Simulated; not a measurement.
**Zr2Ti3C5: balancing the decomposition**

These are results of DFT PBE, scalar-relativistic, plane waves, PAW, not measurements. Settings: cutoff 420 eV, Γ-centred meshes spaced at most about 0.3 Å⁻¹, and about 0.25 Å⁻¹ or finer for metals (2π included), Gaussian smearing. No spin polarisation.

Formation energies are uncorrected and refer to the elements' standard structures at the same level.

All energies are static (0 K, no zero-point motion). The reference form of C is held partly by dispersion forces, which this level lacks.

A trial structure of Zr2Ti3C5 (reached from: Zr and Ti ordered on rock salt sites; relaxed: space group Immm (No. 71), a = 3.174 Å, b = 4.516 Å, c = 15.870 Å) has a formation energy of -0.774 eV/atom. At its composition the lowest mixture among the elements and 10 reference phases computed alike (others may be missing) consists of these:

```csv
phase,source,ΔE_f (eV/atom)
TiC (Fm-3m),textbook type,-0.831
ZrC (Fm-3m),textbook type,-0.858
```

Q: Write the balanced decomposition and find its energy per atom, per formula unit and per mole of formula units.

A: Balancing Zr, Ti and C gives Zr2Ti3C5 → 3 TiC + 2 ZrC. The left side holds 10 atoms, and the products take 6/10 (TiC) and 4/10 (ZrC) of them. The mixture therefore lies at 6/10 × (-0.831) + 4/10 × (-0.858) = -0.842 eV/atom. The reaction energy is -0.842 − (-0.774) = -0.068 eV/atom. Times 10 atoms that is -0.680 eV per Zr2Ti3C5, and times 96.485 it is -66 kJ per mole of Zr2Ti3C5. Decomposition is downhill, so the trial structure is unstable against this mixture.
